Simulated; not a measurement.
# Pressure against volume in HfTa₂N₄

It was reached by relaxing an invented guess, and it needn't be the stable form of this composition.

Method: DFT PBE, scalar-relativistic, plane waves, PAW. Cutoff 420 eV, Γ-centred 6×6×6 mesh (14-atom cell), Gaussian smearing of 0.10 eV, no spin polarisation.

```cif
data_structure
_symmetry_space_group_name_H-M 'Fd-3m:1'
_symmetry_Int_Tables_number 227
_cell_length_a 8.8921
_cell_length_b 8.8921
_cell_length_c 8.8921
_cell_angle_alpha 90.000
_cell_angle_beta 90.000
_cell_angle_gamma 90.000
_cell_volume 703.09
loop_
_atom_site_label
_atom_site_type_symbol
_atom_site_symmetry_multiplicity
_atom_site_Wyckoff_symbol
_atom_site_fract_x
_atom_site_fract_y
_atom_site_fract_z
_atom_site_occupancy
Hf1 Hf 8 a 0.50000 0.00000 0.50000 1
Ta1 Ta 16 d 0.37500 0.87500 0.12500 1
N1 N 32 e 0.13346 0.86654 0.13346 1
```

The cell was set to several volumes, with shape and atoms relaxed at each where symmetry leaves them free. Pressure is positive in compression, and energies count from the lowest row. No row has a gap on its mesh.

```tsv
row	V (Å³/atom)	P (GPa)	ΔE (meV/atom)
1	11.049	41.45	174.6
2	11.425	28.56	92.8
3	11.802	?	?
4	12.179	8.09	9.2
5	12.555	-0.01	0.0
6	12.932	-6.95	8.4
7	13.308	-12.91	32.0
8	13.811	-19.53	83.2
```

Question: Find B = −V·ΔP/ΔV from rows 4 and 6 and from rows 1 and 2, and from the two its slope B′ and its value B0 at zero pressure.

Answer: Rows 4 and 6 give −(12.179 + 12.932)/2 × (-6.95 − (8.09))/(12.932 − 12.179) = 250.8 GPa at a mean pressure of 0.57 GPa. Rows 1 and 2 give −(11.049 + 11.425)/2 × (28.56 − (41.45))/(11.425 − 11.049) = 385.2 GPa at a mean pressure of 35.01 GPa. So B′ = (385.2 − 250.8)/(35.01 − (0.57)) = 3.90 and B0 = 250.8 − 3.90 × (0.57) = 248.6 GPa. A third-order Birch–Murnaghan fit to all the energies gives B0 = 249.5 GPa and B′ = 4.1.

Question: Estimate the pressure and energy of row 3.

Answer: From row 5, V0 = 12.555 × (1 + (-0.01)/248.6) = 12.554 Å³/atom. Murnaghan's form P = (B0/B′)·[(V0/V)^B′ − 1] gives (248.6/3.90) × [(12.554/11.802)^3.90 − 1] = 17.36 GPa; the computed pressure is 17.54 GPa, so the estimate is off by -0.18 GPa. The work of compression from row 4, with the mean of the two pressures, gives ΔE = 9.2 + (17.36 + 8.09)/2 × (12.179 − 11.802)/160.2 × 1000 = 39.1 meV/atom (1 eV/Å³ = 160.2 GPa); the computed value is 39.0 meV/atom.

These runs have no spin–orbit coupling, which can matter for Hf and Ta. All volumes keep the k mesh of the relaxed cell. A later test with randomly moved atoms came back to the same energy, though modes that don't fit the test's cell weren't probed.

Wall-clock times with 14 atoms in the input, where recorded: PBE relaxation (7 runs), 36 to 42 s each; PBE cell relaxation (2 runs), 24 to 77 s each. They ran on one thread of Arm Neoverse V1. Launch command: `dft run input.yaml --threads 1 --pin off --max-ram 2560MiB --backend cpu --events-out ev --progress --plain --runs-dir out`. The times give a sense of scale, and aren't a controlled comparison. The hosts were shared, so the times are rough. The program was a development build.
